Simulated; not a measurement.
Computed with DFT PBE, scalar-relativistic, plane waves, PAW. Settings: cutoff 420 eV, Γ-centred meshes spaced at most about 0.3 Å⁻¹ (2π included), Gaussian smearing. No spin polarisation in the final relaxations.

Temperature and zero-point effects are left out. All come from trial cells, and lower structures may exist.

**Question.** These unrelaxed guesses for Zn₂CdO₃ are each relaxed within their symmetry. Order them by the energy at which they end, lowest first.
A.

```
Zn Cd O
1.0
     3.38242    0.00000    0.00000
    -1.69121    2.92926    0.00000
     0.00000    0.00000   16.25048
Zn Cd O
4 2 6
Direct
  0.33333 0.66667 0.00000
  0.33333 0.66667 0.33333
  0.66667 0.33333 0.50000
  0.66667 0.33333 0.83333
  0.33333 0.66667 0.66667
  0.66667 0.33333 0.16667
  0.33333 0.66667 0.12737
  0.33333 0.66667 0.46070
  0.33333 0.66667 0.79403
  0.66667 0.33333 0.29403
  0.66667 0.33333 0.62737
  0.66667 0.33333 0.96070
```

B.

```
Zn Cd O
1.0
    -1.68025    1.68025    7.12872
     1.68025   -1.68025    7.12872
     1.68025    1.68025   -7.12872
Zn Cd O
2 1 3
Direct
  0.83333 0.83333 0.00000
  0.16667 0.16667 0.00000
  0.50000 0.50000 0.00000
  0.41667 0.91667 0.50000
  0.08333 0.58333 0.50000
  0.75000 0.25000 0.50000
```

**Answer.** B (ends in I-4m2, 0 meV/atom), A (ends in P6_3mc, 14 meV/atom).

With atoms moved at random, I-4m2 came back. Other cells relaxed within their symmetry can be saddle points. Some candidate types were left out of the draw beforehand, so a known form may be missing.

Of two of the runs behind this (PBE cell relaxation; inputs of 6 to 12 atoms), the shorter needed 3 min of wall time and the longer 5.5 min, on one thread of Arm Neoverse V2. Launch command: `dft run input.yaml --threads 1 --pin off --max-ram 2560MiB --backend cpu --events-out ev --progress --plain --runs-dir out`. The hosts were shared, so the times are rough. The program was a development build.
